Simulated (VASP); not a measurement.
Wanted: the native input for a VASP 6.6.1 run.

* Task: single point
* Functional: r2SCAN
* Potentials or basis: VASP PAW PBE potentials, release 64 (W_sv, S)
* Cutoff: 520 eV
* k mesh: 15 × 15 × 1
* Occupations: gaussian, width 0.1 eV
* Spin: no spin polarisation
* Dipole correction: yes
* Further INCAR settings: ALGO = Normal; EDIFF = 1e-06; NBANDS = 20

WS2, a slab with vacuum:

```
W S
1.0
     3.16829    0.00000    0.00000
    -1.58414    2.74382    0.00000
     0.00000    0.00000   32.00000
W S
1 2
Direct
  0.00000 0.00000 0.50000
  0.33333 0.66667 0.54978
  0.66667 0.33333 0.45022
```

The cell was built by a generator and needn't be a form met in nature.

The cell isn't the ideal one: level: DFT r2SCAN, scalar-relativistic, plane waves, PAW.

These files were run (other wordings do the same):

POSCAR

```
WS2
1.0
    3.1682884517      0.0000000000      0.0000000000
   -1.5841442259      2.7438182857      0.0000000000
    0.0000000000      0.0000000000     32.0000000000
W S
1 2
Direct
    0.0000000000      0.0000000000      0.5000000000
    0.3333333333      0.6666666667      0.5497824584
    0.6666666667      0.3333333333      0.4502175416
```

INCAR.step1

```
SYSTEM = WS2
PREC = Accurate
ENCUT = 520
ISMEAR = 0
SIGMA = 0.1
LREAL = .False.
LASPH = .True.
NELM = 100
LDIPOL = .True.
IDIPOL = 3
DIPOL = 0.5 0.5 0.500
NBANDS = 20
GGA = PE
ALGO = Normal
EDIFF = 1E-4
LWAVE = .True.
LCHARG = .False.
```

INCAR.step2

```
SYSTEM = WS2
PREC = Accurate
ENCUT = 520
EDIFF = 1E-6
ISMEAR = 0
SIGMA = 0.1
LREAL = .False.
LASPH = .True.
NELM = 100
ALGO = Normal
ISIF = 2
LWAVE = .False.
LCHARG = .False.
LDIPOL = .True.
IDIPOL = 3
DIPOL = 0.5 0.5 0.500
METAGGA = R2SCAN
LMIXTAU = .True.
NBANDS = 20
ISTART = 1
```

KPOINTS

```
regular mesh
0
Gamma
  15 15 1
  0 0 0
```

Potentials or basis: VASP PAW PBE potentials, release 64 (W_sv, S).

Run with:

```sh
$ cat potpaw_PBE.64/W_sv/POTCAR potpaw_PBE.64/S/POTCAR > POTCAR
$ cp INCAR.step1 INCAR
$ mpirun -np 1 vasp_std > vasp.out
$ cp INCAR.step2 INCAR
$ mpirun -np 1 vasp_std > vasp.out
```

It gave:

```json
{
  "Largest force": "0.268 eV/Å",
  "Band gap on the k mesh": "none (metal or under the smearing width)"
}
```

Caveat: the PAW data sets were made with another functional, which shifts forces and pressure a little.

Run time: 7.9 min on 1 thread of Intel(R) Xeon(R) Platinum 8488C (Sapphire Rapids), with other jobs on the host, peak memory 0.47 GiB.
